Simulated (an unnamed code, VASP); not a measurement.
Cu3Au in VASP and in the unnamed code

```
CELL_PARAMETERS angstrom
3.76140 0.00000 0.00000
0.00000 3.76140 0.00000
0.00000 0.00000 3.76140
ATOMIC_POSITIONS crystal
Au 0.00000 0.00000 0.00000
Cu 0.00000 0.50000 0.50000
Cu 0.50000 0.00000 0.50000
Cu 0.50000 0.50000 0.00000
```

The cell was built by a generator and needn't be a form met in nature.

Alike in both runs: task relaxation of cell and atoms; functional PBE; k mesh 9 × 9 × 9; no spin polarisation.

```csv
,VASP,unnamed code
version,VASP 6.6.1,unnamed code
potentials or method,"VASP PAW PBE potentials, release 64 (Au, Cu)",PAW plane waves
plane-wave cutoff (eV),600,420
occupations,"methfessel-paxton of order 1, width 0.2077 eV","cold, width 0.2077 eV"
valence electrons in the cell,44,76
```

|  | VASP | unnamed code | unnamed code less VASP |
| --- | --- | --- | --- |
| relaxed volume (Å³/atom) | 13.53 | 13.51 | -0.027 |
| relaxed cell length with the largest relative difference (Å) | 3.783 | 3.780 | -0.0025 |
| energy change over the relaxation (meV/atom) | -2 | -1 | +0.4 |

The two sets of potentials don't hold the same shells in valence.

The runs have no spin-orbit coupling, so splittings on Au are missing.

Cost of the runs:

- unnamed code: 13 s of wall time on 2 threads of an Intel Xeon 6975P-C (Granite Rapids), started by `dft run input.yaml --threads 2 --pin off --max-ram 3584MiB --backend cpu --events-out ev --progress --plain --runs-dir out`.

Each time is that of a single run on a host shared with other jobs, which can slow it. The unnamed code's time covers its whole relaxation, of 4 steps. The unnamed code was a development build. These times show the scale of the cost.
